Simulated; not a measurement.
Level of theory: DFT PBE, scalar-relativistic, plane waves, PAW. All cells share a 420 eV cutoff and Γ-centred k meshes spaced about 0.3 Å⁻¹ or finer (0.25 for metals, 2π included). No spin polarisation.

All energies are static (0 K, no zero-point motion).

Two relaxed structures of MgCd2Te3:

A.

```
CELL_PARAMETERS angstrom
-2.33040 2.33040 9.84085
2.33040 -2.33040 9.84085
2.33040 2.33040 -9.84085
ATOMIC_POSITIONS crystal
Mg 0.00000 0.00000 0.00000
Cd 0.33437 0.33437 0.00000
Cd 0.66563 0.66563 0.00000
Te 0.91918 0.41918 0.50000
Te 0.58082 0.08082 0.50000
Te 0.25000 0.75000 0.50000
```

B.

```
CELL_PARAMETERS angstrom
3.09796 -6.63311 0.00000
3.09796 6.63311 0.00000
0.00000 0.00000 4.58841
ATOMIC_POSITIONS crystal
Mg 0.00000 0.00000 0.00000
Cd 0.64478 0.35522 0.50000
Cd 0.35522 0.64478 0.50000
Te 0.85909 0.14091 0.50000
Te 0.50000 0.50000 0.00000
Te 0.14091 0.85909 0.50000
```

Task: Which is lower in energy, and by how much?

Result: A is lower, by 153 meV/atom. A has Mg and Cd ordered on zinc blende sites, space group I-4m2 (No. 119), 35.6 Å³/atom and a gap of 1.10 eV on its mesh; B has space group Cmmm (No. 65), 31.4 Å³/atom and no gap. Counting Te atoms around Cd and Mg (those within 1.25 times the shortest such distance or 1.15 times the sum of covalent radii), A has Mg 4, Cd 4 and B has Mg 6, Cd 5. The lower one is the more open, so pressure narrows the difference. In A, Mg is surrounded by 4 Te at 2.82 Å; Cd is surrounded by 4 Te at 2.86–2.87 Å; Te on a site of symmetry 2mm is surrounded by 2 Mg at 2.82 Å and 2 Cd at 2.87 Å; 1 more site not described. In B, Mg has 6 Te at 2.96–3.10 Å; Cd is surrounded by 5 Te at 2.84–3.10 Å; Te on a site of symmetry m2m is surrounded by 1 Cd at 2.84 Å, 2 Mg at 2.96 Å and 2 Cd at 3.10 Å; 1 more site not described. Both come from trial cells of a structure search.

Spin–orbit coupling, which can matter for Te, is left out. Kohn–Sham gaps at this level usually fall short of measured ones. The missing spin–orbit coupling can work the other way here. With atoms moved at random, A came back. B had no clear such test and can be a saddle point.

Time and hardware: of two of the runs behind this (PBE cell relaxation; inputs of 6 atoms), the shorter needed 3 min of wall time and the longer 3.5 min, on one thread of Intel Xeon 6975P-C (Granite Rapids). Launch command: `dft run input.yaml --threads 1 --pin off --max-ram 2560MiB --backend cpu --events-out ev --progress --plain --runs-dir out`. The hosts were shared, so the times are rough. The program was a development build.
